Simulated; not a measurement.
**GeSe: levels with and without spin–orbit coupling**

```
Ge Se
1.0
     0.00000    3.17243    3.17243
     3.17243    0.00000    3.17243
     3.17243    3.17243    0.00000
Ge Se
1 1
Direct
  0.00000 0.00000 0.00000
  0.25000 0.25000 0.25000
```

Atoms are numbered in the order listed.

The cell was built from the zincblende type and relaxed in the same program, and has space group F-43m; it needn't be a known or the stable phase.

Levels of theory: DFT, PBE, all-electron LAPW, scalar-relativistic; DFT, PBE, all-electron LAPW, Dirac equation with spin-orbit coupling.

Sampling and basis: a Γ-centred 10×10×10 k mesh, Fermi–Dirac smearing of 0.08 eV, basis error target 0.5 meV/atom, no spin polarisation.

Levels between -4 and 3 eV, each run counted from its own valence-band top where it has a gap, else its Fermi level. Scalar levels are listed once for both spins; with the coupling every spinor state is counted. Levels near the edges of the range can cross them.

Task: At Γ (0.000, 0.000, 0.000) the scalar-relativistic levels are -2.38 (×3), 1.20 (×3). What are they with spin–orbit coupling?

Result: -2.64 (×2), -2.28 (×4), 1.03 (×2), 1.27 (×4).

Task: At X (-0.500, -0.500, 0.000) the scalar-relativistic levels are -3.81 (×2), -0.88, -0.05. What are they with spin–orbit coupling?

Result: -3.89 (×2), -3.77 (×2), -0.90 (×2), -0.07 (×2).

Task: At L (0.000, 0.000, 0.500) the scalar-relativistic levels are -3.00 (×2), -2.51, 2.12 (×2). What are they with spin–orbit coupling?

Result: -3.14 (×2), -2.91 (×2), -2.52 (×2), 2.02 (×2), 2.18 (×2).

Of two timed runs behind this (inputs of 2 atoms), the shorter took 42 s of wall time and the longer 85 s, on one thread of Arm Neoverse V1 (where recorded). Some hosts were shared, so the times are rough. The program was a development build.
